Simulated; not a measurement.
Level of theory: DFT PBE, scalar-relativistic, plane waves, PAW, and for the lanthanide a 4f-in-core norm-conserving potential. Settings: cutoff 630 eV, Γ-centred meshes spaced at most about 0.3 Å⁻¹, and about 0.25 Å⁻¹ or finer for metals (2π included), Gaussian smearing. No spin polarisation.

Each guess is relaxed in cell and atoms at zero pressure, on a coarse mesh first where it starts far from rest and then on a converged one. The steps can't lower the symmetry of the start, but it can rise. Energies are static (0 K, no zero-point motion).

Two unrelaxed guesses for DyGaH4:

Guess 1.

```cif
data_structure
_symmetry_space_group_name_H-M 'F-43m'
_symmetry_Int_Tables_number 216
_cell_length_a 6.5129
_cell_length_b 6.5129
_cell_length_c 6.5129
_cell_angle_alpha 90.000
_cell_angle_beta 90.000
_cell_angle_gamma 90.000
_cell_volume 276.26
loop_
_atom_site_label
_atom_site_type_symbol
_atom_site_symmetry_multiplicity
_atom_site_Wyckoff_symbol
_atom_site_fract_x
_atom_site_fract_y
_atom_site_fract_z
_atom_site_occupancy
Dy1 Dy 4 a 0.00000 0.00000 0.00000 1
Ga1 Ga 4 c 0.25000 0.25000 0.25000 1
H1 H 16 e 0.87645 0.37645 0.12355 1
```

Guess 2.

```cif
data_structure
_symmetry_space_group_name_H-M 'P6/mmm'
_symmetry_Int_Tables_number 191
_cell_length_a 3.1515
_cell_length_b 3.1515
_cell_length_c 5.5682
_cell_angle_alpha 90.000
_cell_angle_beta 90.000
_cell_angle_gamma 120.000
_cell_volume 47.89
loop_
_atom_site_label
_atom_site_type_symbol
_atom_site_symmetry_multiplicity
_atom_site_Wyckoff_symbol
_atom_site_fract_x
_atom_site_fract_y
_atom_site_fract_z
_atom_site_occupancy
Dy1 Dy 1 b 0.00000 0.00000 0.50000 1
Ga1 Ga 1 a 0.00000 0.00000 0.00000 1
H1 H 4 h 0.33333 0.66667 0.17949 1
```

Task: Do they relax into the same structure? If not, which is lower?

Result: No. Guess 2 ends lower, by 0.38 eV/atom. Guess 1: F-43m at 11.5 Å³/atom → F-43m at 10.1 Å³/atom; Guess 2: P6/mmm at 8.0 Å³/atom → P6/mmm at 10.4 Å³/atom. Counting H atoms around Dy and Ga (those within 1.25 times the shortest such distance or 1.15 times the sum of covalent radii, 1.27 where that leaves under three; the shortest distance is added where it exceeds 1.18 times the sum of covalent radii), the end of guess 1 has Dy 12, Ga 12 from 2.6 Å and the end of guess 2 has Dy 12, Ga 12 from 2.7 Å. End of guess 1. Conventional cell: a = 6.242 Å. Dy has 12 H at 2.58 Å and 4 Ga at 2.70 Å; Ga has 12 H at 2.60 Å and 4 Dy at 2.70 Å; H is surrounded by 3 H at 2.12 Å, 3 H at 2.29 Å, 3 Dy at 2.58 Å and 3 Ga at 2.60 Å. End of guess 2. Conventional cell: a = 3.536 Å, c = 5.781 Å. Dy has 12 H at 2.32 Å and 2 Ga at 2.89 Å; Ga is surrounded by 12 H at 2.72 Å and 2 Dy at 2.89 Å; H has 3 H at 2.04 Å, 1 H at 2.19 Å, 3 Dy at 2.32 Å and 3 Ga at 2.72 Å.

Ends held by symmetry can be saddle points. Even the lowest of the cells shown lies +0.03 eV/atom against the elements. With hydrogen, zero-point motion can shift such differences by 10 meV/atom or more. Some structure types and database cells were kept out of the candidates from the start, so a known form may be missing.

The lanthanide is trivalent by construction, without f bands, f moments or other valences. The reference runs of the other elements, and any phases without the lanthanide, used 420 eV, which shifts energies against them by under 10 meV/atom. The lanthanide's reference is the lowest of its hcp, dhcp and fcc cells.
